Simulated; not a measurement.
A relaxed cell of Sc3Al2N5 is given with its symmetry left out. The cell was found from a structure generator's guess, not taken from experiment.

Theory: DFT PBE, scalar-relativistic, plane waves, PAW. Cutoff 420 eV, Γ-centred mesh, Gaussian smearing, no spin polarisation.

```
Sc Al N
1.0
    -1.55886    1.55886   10.71808
     1.55886   -1.55886   10.71808
     1.55886    1.55886  -10.71808
Sc Al N
3 2 5
Direct
  0.89300 0.89300 0.00000
  0.50000 0.50000 0.00000
  0.10700 0.10700 0.00000
  0.70354 0.70354 0.00000
  0.29646 0.29646 0.00000
  0.00000 0.00000 0.00000
  0.60757 0.60757 0.00000
  0.20635 0.20635 0.00000
  0.79365 0.79365 0.00000
  0.39243 0.39243 0.00000
```

The zero of energy is the elements' standard structures at the same level (N₂ as a molecule); no fitted shifts are applied.

(1) Find its symmetry and describe it.

(2) How far does it lie from the elements in energy?

(3) Is it a metal?

Results:

(1) I4/mmm (No. 139), with Sc and Al ordered on rock salt sites. Conventional cell: a = 3.118 Å, c = 21.436 Å. Sc on a site of symmetry 4mm is surrounded by 6 N at 2.13–2.29 Å, 4 Al at 3.02 Å and 8 Sc at 3.12–3.18 Å; Sc on a site of symmetry 4/mmm has 6 N at 2.20–2.31 Å and 12 Sc at 3.12–3.18 Å; Al is surrounded by 1 N at 1.93 Å, 1 N at 2.06 Å, 4 N at 2.21 Å, 8 Al at 2.97–3.12 Å and 4 Sc at 3.02 Å; N on a site of symmetry 4/mmm is surrounded by 6 Sc at 2.20–2.29 Å; 2 more sites not described.

(2) −1.533 eV/atom. Whether it is stable depends on the other phases of the system, which aren't compared here.

(3) No, the gap on the 16×16×16 mesh is 0.15 eV.

The last run used a 16×16×16 mesh for its 10-atom cell and Gaussian smearing of 0.01 eV. Kohn–Sham gaps at this level usually fall short of measured ones. Small gaps are read on the mesh alone, and bands can cross between its points. A structure relaxed within its symmetry needn't be a true minimum.

Wall-clock times with 10 atoms in the input, where recorded: PBE single point, 12 s; PBE cell relaxation (2 runs), 1.7 to 2.5 min each. They ran on 4 threads of Intel Xeon at 2.5 GHz (Skylake/Cascade Lake). Launch command: `dft run input.yaml --threads 4 --pin off --max-ram 8192MiB --backend cpu --events-out ev --progress --plain --runs-dir out`. The times give a sense of scale, and aren't a controlled comparison. The hosts were shared, and the program was a development build.
